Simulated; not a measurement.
A relaxation of cell and atoms of Mg2ZnO3 placed in the structure of Li2TiO3 (space group No. 71) with a plane-wave code, at the level r2SCAN+rVV10. It starts from the PBEsol minimum.

```yaml
crystal:
  lattice:
    - [-1.4982920636, 2.1142581433, 4.4846357822]
    - [1.4982920636, -2.1142581433, 4.4846357822]
    - [1.4982920636, 2.1142581433, -4.4846357822]
  atoms:
    - { symbol: Mg, position: [0.665487466, 0.665487466, 0.0] }
    - { symbol: Mg, position: [0.334512534, 0.334512534, 0.0] }
    - { symbol: Zn, position: [0.0, 0.0, 0.0] }
    - { symbol: O, position: [0.5, 0.0, 0.5] }
    - { symbol: O, position: [0.170278767, 0.670278767, 0.5] }
    - { symbol: O, position: [0.829721233, 0.329721233, 0.5] }
kpoints:
  mp_grid: { grid: [10, 10, 10] }
hamiltonian:
  xc: r2scan
  dispersion: rvv10
scf:
  occupations: { method: fermi_dirac, width: 0.03 }
relax:
  f_tol: 0.01
  cell: {}
  max_steps: 120
```

The trajectory has 6 recorded frames, each with positions in Å and forces in eV/Å. Some frames, the last among them, repeat a geometry solved again on a basis re-selected at its cell; pressure is positive in compression.

Step 1: energy 0.0 meV/atom from step 1, largest force component 0.034 eV/Å, pressure -1.91 GPa
```xyz
6
Lattice="-1.4983 2.1143 4.4846 1.4983 -2.1143 4.4846 1.4983 2.1143 -4.4846" Properties=species:S:1:pos:R:3:forces:R:3 pbc="T T T"
Mg    0.0000    0.0000    5.9689    0.0000    0.0000    0.0342
Mg    0.0000    0.0000    3.0003    0.0000    0.0000   -0.0342
Zn    0.0000    0.0000    0.0000    0.0000    0.0000    0.0000
O     0.0000    2.1143    0.0000    0.0000    0.0000    0.0000
O     1.4983    0.0000    1.5273    0.0000    0.0000    0.0276
O     0.0000    2.1143    2.9574    0.0000    0.0000   -0.0276
```

Step 2: energy -0.5 meV/atom from step 1, largest force component 0.030 eV/Å, pressure -0.99 GPa
```xyz
6
Lattice="-1.4948 2.1105 4.4792 1.4948 -2.1105 4.4792 1.4948 2.1105 -4.4792" Properties=species:S:1:pos:R:3:forces:R:3 pbc="T T T"
Mg    0.0000    0.0000    5.9624    0.0000    0.0000    0.0220
Mg    0.0000    0.0000    2.9959    0.0000    0.0000   -0.0220
Zn    0.0000    0.0000    0.0000    0.0000    0.0000    0.0000
O     0.0000    2.1105    0.0000    0.0000    0.0000    0.0000
O     1.4948    0.0000    1.5258    0.0000    0.0000    0.0300
O     0.0000    2.1105    2.9534    0.0000    0.0000   -0.0300
```

Question: Estimate where the relaxation ends.

Answer:
Step 3: energy -0.7 meV/atom from step 1, largest force component 0.009 eV/Å, pressure +0.05 GPa
```xyz
6
Lattice="-1.4925 2.1065 4.4679 1.4925 -2.1065 4.4679 1.4925 2.1065 -4.4679" Properties=species:S:1:pos:R:3:forces:R:3 pbc="T T T"
Mg    0.0000    0.0000    5.9483    0.0000    0.0000    0.0092
Mg    0.0000    0.0000    2.9874    0.0000    0.0000   -0.0092
Zn    0.0000    0.0000    0.0000    0.0000    0.0000    0.0000
O     0.0000    2.1065    0.0000    0.0000    0.0000    0.0000
O     1.4925    0.0000    1.5241    0.0000    0.0000    0.0035
O     0.0000    2.1065    2.9437    0.0000    0.0000   -0.0035
```

Step 4: energy -0.7 meV/atom from step 1, largest force component 0.003 eV/Å, pressure +0.01 GPa
```xyz
6
Lattice="-1.4919 2.1065 4.4704 1.4919 -2.1065 4.4704 1.4919 2.1065 -4.4704" Properties=species:S:1:pos:R:3:forces:R:3 pbc="T T T"
Mg    0.0000    0.0000    5.9522    0.0000    0.0000    0.0011
Mg    0.0000    0.0000    2.9886    0.0000    0.0000   -0.0011
Zn    0.0000    0.0000    0.0000    0.0000    0.0000    0.0000
O     0.0000    2.1065    0.0000    0.0000    0.0000    0.0000
O     1.4919    0.0000    1.5251    0.0000    0.0000    0.0029
O     0.0000    2.1065    2.9453    0.0000    0.0000   -0.0029
```

Step 5: energy -0.7 meV/atom from step 1, largest force component 0.002 eV/Å, pressure 0.00 GPa
```xyz
6
Lattice="-1.4921 2.1065 4.4702 1.4921 -2.1065 4.4702 1.4921 2.1065 -4.4702" Properties=species:S:1:pos:R:3:forces:R:3 pbc="T T T"
Mg    0.0000    0.0000    5.9519    0.0000    0.0000    0.0004
Mg    0.0000    0.0000    2.9884    0.0000    0.0000   -0.0004
Zn    0.0000    0.0000    0.0000    0.0000    0.0000    0.0000
O     0.0000    2.1065    0.0000    0.0000    0.0000    0.0000
O     1.4921    0.0000    1.5253    0.0000    0.0000   -0.0024
O     0.0000    2.1065    2.9448    0.0000    0.0000    0.0024
```

Step 6: energy -0.7 meV/atom from step 1, largest force component 0.002 eV/Å, pressure 0.00 GPa
```xyz
6
Lattice="-1.4921 2.1065 4.4702 1.4921 -2.1065 4.4702 1.4921 2.1065 -4.4702" Properties=species:S:1:pos:R:3:forces:R:3 pbc="T T T"
Mg    0.0000    0.0000    5.9519    0.0000    0.0000    0.0003
Mg    0.0000    0.0000    2.9884    0.0000    0.0000   -0.0003
Zn    0.0000    0.0000    0.0000    0.0000    0.0000    0.0000
O     0.0000    2.1065    0.0000    0.0000    0.0000    0.0000
O     1.4921    0.0000    1.5253    0.0000    0.0000   -0.0024
O     0.0000    2.1065    2.9448    0.0000    0.0000    0.0024
```

In 5 steps the volume changed by -1.1 %; between the first SCF and the last, each on a basis chosen for its cell, the energy fell by 0.7 meV an atom. Final cell: the symmetry is Immm (No. 71, orthorhombic); a = 2.984 Å, b = 4.213 Å, c = 8.940 Å in the conventional setting, 9.37 Å³ an atom. Mg is surrounded by 6 O at 2.09–2.11 Å; Zn is surrounded by 6 O at 2.11–2.13 Å; O is surrounded by 4 Mg at 2.10 Å and 2 Zn at 2.11 Å; O is surrounded by 4 Mg at 2.09–2.11 Å and 2 Zn at 2.13 Å.

Run as `dft run input.yaml --threads 2 --pin off --max-ram 2211MiB --backend cpu --events-out ev --progress --plain --runs-dir out`. It took 110 s on 2 threads of Arm Neoverse V1 (shared host); peak host memory 0.76 GiB.

No spin polarisation. The prototype was imposed, so other structures may be more stable.
